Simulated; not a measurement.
**Structures of Si₃Mo: which is lowest?**

Plane-wave DFT with scalar-relativistic PAW potentials, cutoff 420 eV, Γ-centred meshes chosen by cell and gap, Gaussian smearing with energies taken to zero width. Every cell was relaxed (cell and atoms) in a run of its own, within the symmetry of its start. Functional: PBE.

Relaxed structures (starts from databases or built by putting these elements on another compound's sites):
A. I4/mmm, 4 atoms in the computed cell, a = 3.763 Å, c = 7.803 Å; sites (symmetry × multiplicity) Si -4m2 × 4 + 4/mmm × 2, Mo 4/mmm × 2; start: built
B. R-3m, 4 atoms in the computed cell, a = 6.556 Å, c = 8.526 Å; sites (symmetry × multiplicity) Si .2/m × 9, Mo -3m × 3; start: built
C. Pm-3n, 8 atoms in the computed cell, a = 4.812 Å; sites (symmetry × multiplicity) Si -4m.2 × 6, Mo m-3. × 2; start: built
D. Pm-3m, 4 atoms in the computed cell, a = 3.818 Å; sites (symmetry × multiplicity) Si 4/mm.m × 3, Mo m-3m × 1; start: built

Task: Rank them by energy. Could pressure change the order?

Result:
```tsv
structure	group	E − E(lowest) (meV/atom)	V (Å³/atom)	gap on mesh (eV)
C	Pm-3n	0.0	13.93	0.00
A	I4/mmm	225	13.81	0.00
D	Pm-3m	337	13.91	0.00
B	R-3m	482	26.45	0.35
```

C is lowest, 225 meV/atom under A. The two lowest differ in volume by under 3 %, too little for a first-order estimate of what pressure does to that pair (other pairs aren't weighed here); with rigid cells even 3 % in favour of the higher one would need about 86 GPa. Other structures may lie lower than all of these, and vibrations aren't counted.

Run times: 4 timed runs behind this (PBE cell relaxation; inputs of 4 to 8 atoms) needed 5.6 to 53 s of wall time each, on one thread of Intel Xeon 6975P-C (Granite Rapids). Launch command: `dft run input.yaml --threads 1 --pin off --max-ram 2560MiB --backend cpu --events-out ev --progress --plain --runs-dir out`. The hosts were shared, and the program was a development build.
